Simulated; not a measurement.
A single-point calculation of an ordered 6-atom cell of AlB2Sb3 on the zincblende lattice (Imm2) with a plane-wave code, at the level HSE06. The geometry is the r2SCAN minimum.

Input file:
```yaml
crystal:
  lattice:
    - [-1.9471038563, 5.9045060167, 2.8124632736]
    - [1.9471038563, -5.9045060167, 2.8124632736]
    - [1.9471038563, 5.9045060167, -2.8124632736]
  atoms:
    - { symbol: B, position: [0.6734253063, 1.0019147454, 0.6715105608] }
    - { symbol: Sb, position: [0.4570645072, 0.273491179, 0.1835733282] }
    - { symbol: B, position: [0.3304041846, 0.0019147454, 0.3284894392] }
    - { symbol: Sb, position: [0.0899178508, 0.273491179, 0.8164266718] }
    - { symbol: Al, position: [0.0016182706, 0.0016182706, 0.0] }
    - { symbol: Sb, position: [0.6975698805, 0.1975698805, 0.5] }
kpoints:
  mp_grid: { grid: [4, 4, 4] }
  band_path:
    path:
      - [0.0, 0.0, 0.0]
      - [0.5, -0.5, 0.5]
      - [0.2771863625, -0.2771863625, 0.7228136375]
      - [-0.2771863625, 0.2771863625, 0.2771863625]
      - [0.306721354, 0.306721354, -0.306721354]
      - [0.693278646, -0.306721354, 0.306721354]
      - [0.0, 0.5, 0.0]
      - [0.25, 0.25, 0.25]
      - [0.5, 0.0, 0.0]
      - [0.40625, 0.40625, -0.40625]
      - [0.5386557292, -0.4613442708, 0.4613442708]
    npoints: 1
hamiltonian:
  xc: hse06
scf:
  occupations: { method: fixed }
  n_extra_bands: 5
output:
  forces: true
  stress: true
  eigenvalues: true
```

Run as `dft run input.yaml --threads 4 --pin off --max-ram 6451MiB --backend cpu --events-out ev --progress --plain --runs-dir out`.

**Question.** It ran on 4 threads of Intel(R) Xeon(R) Processor @ 2.50GHz (Skylake/Cascade Lake), on a shared host. About how long did it take, and how much host memory at the peak?

**Answer.** About 5.6 min, with a peak of 2.6 GiB.

Main lines of the log:
```
scf.n_extra_bands = 5 over 27 filled bands (N_el = 54.0): the run solves 32 bands
Functional definition: HSE06
Crystal: 6 atoms, lattice volume = 129.336 Å³
Basis set: ecut = 420 eV, 2561 PW (Γ), FFT grids on a1+a2, a2+a3, a3
Symmetry: 4 space group operations
Space group: Imm2 (ITA 44)
k-points: 18 of 64 (time reversal used)
[warm-up without exact exchange]
SCF iter   1: HF=-20300.843257 eV  Δρ=2.57e-3  dr2=1.33e-2
SCF iter   2: HF=-20300.842873 eV  Δρ=1.14e-3  dr2=1.94e-3
SCF iter   3: HF=-20300.842965 eV  Δρ=4.94e-4  dr2=3.60e-4
SCF iter   4: HF=-20300.843087 eV  Δρ=1.11e-4  dr2=2.93e-5
SCF iter   5: HF=-20300.843088 eV  Δρ=4.99e-5  dr2=4.15e-6
SCF 1 stopped early in 5 iterations: F = -20300.843087 eV  dr2 = 4.15e-6
[exact exchange on]
Exchange kernel: α = 0.2500, screened, ω = 0.2079 Å⁻¹, Wigner–Seitz truncation, v(0) = 1041.8038 eV·Å³, q-mesh 4×4×4
SCF iter   1: HF=-20314.542714 eV  Δρ=4.78e-3  dr2=2.23e-2
preconditioner: auto → none  [insulator: Δε(μ)=0.805 eV  ℏωp=16.0 eV]
SCF iter   2: HF=-20314.536335 eV  Δρ=1.85e-3  dr2=3.95e-3
SCF iter   3: HF=-20314.547582 eV  Δρ=1.36e-3  dr2=1.30e-3
SCF iter   4: HF=-20314.547266 eV  Δρ=4.02e-4  dr2=1.47e-4
SCF iter   5: HF=-20314.547250 eV  Δρ=7.11e-5  dr2=5.47e-5
SCF iter   6: HF=-20314.547554 eV  Δρ=1.19e-4  dr2=3.45e-5
SCF iter   7: HF=-20314.547544 eV  Δρ=3.04e-5  dr2=2.08e-6
SCF 2 stopped early in 7 iterations: F = -20314.547544 eV  dr2 = 2.08e-6
hybrid outer 1: dexx = +1.395e-2 eV, tail = 7.68e-5 eV
SCF iter   1: HF=-20314.547418 eV  Δρ=4.07e-5  dr2=4.29e-6
SCF iter   2: HF=-20314.547418 eV  Δρ=1.55e-5  dr2=3.82e-7
SCF iter   3: HF=-20314.547419 eV  Δρ=7.91e-6  dr2=1.16e-7
SCF iter   4: HF=-20314.547419 eV  Δρ=1.46e-6  dr2=5.55e-9
SCF iter   5: HF=-20314.547419 eV  Δρ=6.51e-7  dr2=9.58e-10
SCF 3 converged in 5 iterations: F = -20314.547419 eV  dr2 = 9.58e-10
hybrid outer 2: dexx = +1.148e-6 eV, tail = 1.33e-8 eV, Δε = 1.24e-3 eV, ΔF = 8.76e-4 eV/Å
hybrid SCF converged: 2 outer / 12 inner (+5 warm-up)
Free energy (F): -20314.547419 eV
Fermi energy:    8.946531 eV
--- Forces (eV/Å), atoms counted from 1 ---
  atom   1  B       0.00000    -0.00101    -0.02031
  atom   2  Sb      0.00000      0.04910      0.05711
  atom   3  B       0.00000      0.00101    -0.02031
  atom   4  Sb      0.00000    -0.04910      0.05711
  atom   5  Al      0.00000      0.00000    -0.01423
  atom   6  Sb      0.00000      0.00000    -0.05933
--- Stress (GPa, compression-positive) ---
       -0.350229       0.000000       0.000000
        0.000000      -1.169840       0.000000
        0.000000       0.000000      -1.272113
  P = ⅓ Tr σ = -0.9307 GPa (-9.307 kbar)
```

bands.tsv, columns around the gap (it counts bands from 0):
```tsv
# k_distance	band_22	band_23	band_24	band_25	band_26	band_27	band_28	band_29	band_30
# fermi_ev = 8.946531
# [0, 0, 0] at k_distance = 0.000000
# [0.5, -0.5, 0.5] at k_distance = 0.532067
# [0.2771863625, -0.2771863625, 0.7228136375] at k_distance = 1.251073
# [-0.2771863625, 0.2771863625, 0.2771863625] at k_distance = 1.811323
# [0.306721354, 0.306721354, -0.306721354] at k_distance = 2.938092
# [0.693278646, -0.306721354, 0.306721354] at k_distance = 3.527435
# [0, 0.5, 0] at k_distance = 4.502101
# [0.25, 0.25, 0.25] at k_distance = 4.768134
# [0.5, 0, 0] at k_distance = 5.574869
# [0.40625, 0.40625, -0.40625] at k_distance = 6.013759
# [0.5386557292, -0.4613442708, 0.4613442708] at k_distance = 6.992280
# levels_relative_to = fermi_ev
0.000	-3.584	-2.521	-0.510	-0.480	0.000	1.518	1.658	2.715	2.974
0.532	-4.025	-3.559	-2.467	-1.590	-0.289	0.828	1.151	2.513	3.165
1.251	-4.306	-3.909	-3.598	-3.233	-2.289	0.945	1.444	1.816	1.968
1.811	-4.306	-3.909	-3.598	-3.233	-2.289	0.945	1.444	1.816	1.968
2.938	-3.222	-2.369	-1.861	-1.673	-0.689	0.848	1.288	2.320	2.784
3.527	-3.222	-2.369	-1.861	-1.673	-0.689	0.848	1.288	2.320	2.784
4.502	-5.057	-3.759	-3.596	-2.014	-1.828	1.395	3.113	3.460	3.529
4.768	-4.757	-3.536	-3.334	-2.453	-2.377	2.322	2.522	3.246	3.782
5.575	-3.083	-2.743	-2.641	-1.771	-0.825	1.220	1.892	2.803	3.297
6.014	-3.743	-2.483	-1.956	-1.810	-0.398	0.782	1.543	1.590	3.318
6.992	-3.957	-3.250	-2.355	-1.629	-0.308	0.806	1.234	2.234	3.380
```
In order the rows are Γ, X, F₀, Σ₀, Λ₀, G₀, R, W, S, G₀–X (0.51), G₀–X (0.80).

With HSE06 the valence top lies at Γ and the conduction bottom at G₀–X (0.51 of the way from G₀), 0.78 eV higher; the smallest vertical gap, at G₀–X (0.80 of the way from G₀), is 1.11 eV. Edges are sought over the mesh and the listed points. With the atoms held, the mean pressure is -0.9 GPa (compression positive). (The program warns that its thresholds are loose for a hybrid's stress.) The largest force is 0.08 eV/Å.

Simulation only: spin-unpolarised, and no claim that this is the phase found in nature.

Spin-orbit coupling is left out, which matters wherever the heavy atoms make up the band edges.
